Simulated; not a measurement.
A sheet of CaBrCl under strain

A free-standing layer, 3 atoms in a cell of 3.967 × 3.967 Å at 120° (1H type), 3.38 Å between its outer nuclei, built from a prototype, its stability not tested in these runs. The program: PBE+D3(BJ), PAW, 420 eV, 9×9×1 mesh. It is strained by x per cent equally along both axes, atoms relaxed; y is the tensile stress along x per length. The small cell can't ripple, as a free sheet would under compression.

| x (%) | y (N/m) |
| --- | --- |
| -4.0 | -2.02 |
| -2.0 | -0.94 |
| 0.0 | -0.01 |
| 2.0 | 0.80 |
| 4.0 | 1.49 |
| 7.0 | ? |

**Question.** Fit y = c1 x + c2 x² to the other rows, give the stiffness, and predict the missing row.

**Answer.** Least squares on the rows shown. y = 0.4380 x − 0.01662 x². The stiffness C11 + C12 is 100 c1 = 44 N/m, and the parabola would peak at x = 13 %, far outside the rows, so that is no strength. At x = 7.0 the fit asked for gives 2.25 N/m. The run gave 2.35 N/m, so the fit is 0.10 N/m too low, 2.3 % of the span of the series, against an rms of 0.007 N/m on the fitted rows. The row lies outside the fitted range. With a term in x³ added, a fit to the same known rows predicts 2.33 N/m, so most of the miss is curvature that the known rows already hold.

Wall-clock times with 3 atoms in the input, where recorded: PBE+D3(BJ) relaxation (5 runs), 21 to 24 s each; PBE+D3(BJ) cell relaxation, 32 s. They ran on one thread (processor not recorded). Each time covers all that its run computed. The program was a development build.
